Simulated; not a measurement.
# Relaxing osmium (A15)

The calculation used DFT, BLYP, plane waves (420 eV) with PAW, scalar-relativistic. The PAW files were generated under PBE, with cores re-solved for the functional.

k-point mesh 5×5×5, Fermi-Dirac smearing 0.1 eV, no spin polarisation. Cell and atoms relax.

Starting structure:

```
Os
1.0
     4.81930    0.00000    0.00000
     0.00000    4.81930    0.00000
     0.00000    0.00000    4.81930
Os
8
Direct
  0.00000 0.00000 0.00000
  0.50000 0.50000 0.50000
  0.25000 0.00000 0.50000
  0.75000 0.00000 0.50000
  0.50000 0.25000 0.00000
  0.50000 0.75000 0.00000
  0.00000 0.50000 0.25000
  0.00000 0.50000 0.75000
```

Question: The pressure at the start is 40.0 GPa. By how much does the volume change?

Answer: From 13.99 to 15.48 Å³ per atom, 10.7 %. The final cell has a = 4.985 Å.

Question: How much energy does the relaxation gain?

Answer: 169.1 meV per atom.

Path of the relaxation (the plane waves are chosen anew near the end, which can shift the energy a little):

| step | E − E(final) (meV/atom) | V (Å³/atom) | P (GPa) | max force (eV/Å) |
| --- | --- | --- | --- | --- |
| 0 | 169.07 | 13.991 | 39.98 | 0.000 |
| 1 | 25.57 | 16.139 | -11.60 | 0.000 |
| 2 | 1.53 | 15.601 | -2.26 | 0.000 |
| 3 | 0.66 | 15.485 | 0.00 | 0.000 |
| 4 | 0.00 | 15.485 | 0.03 | 0.000 |

Cost: a run of the BLYP relaxation behind this (8 atoms in its input) took 8 s (wall time) on 4 threads of Arm Neoverse V1, with a peak memory of 0.53 GiB. Launch command: `dft run input.yaml --threads 4 --pin off --max-ram 8192MiB --backend cpu --events-out ev --progress --plain --runs-dir out`. The host was shared with other jobs. The program was a development build.
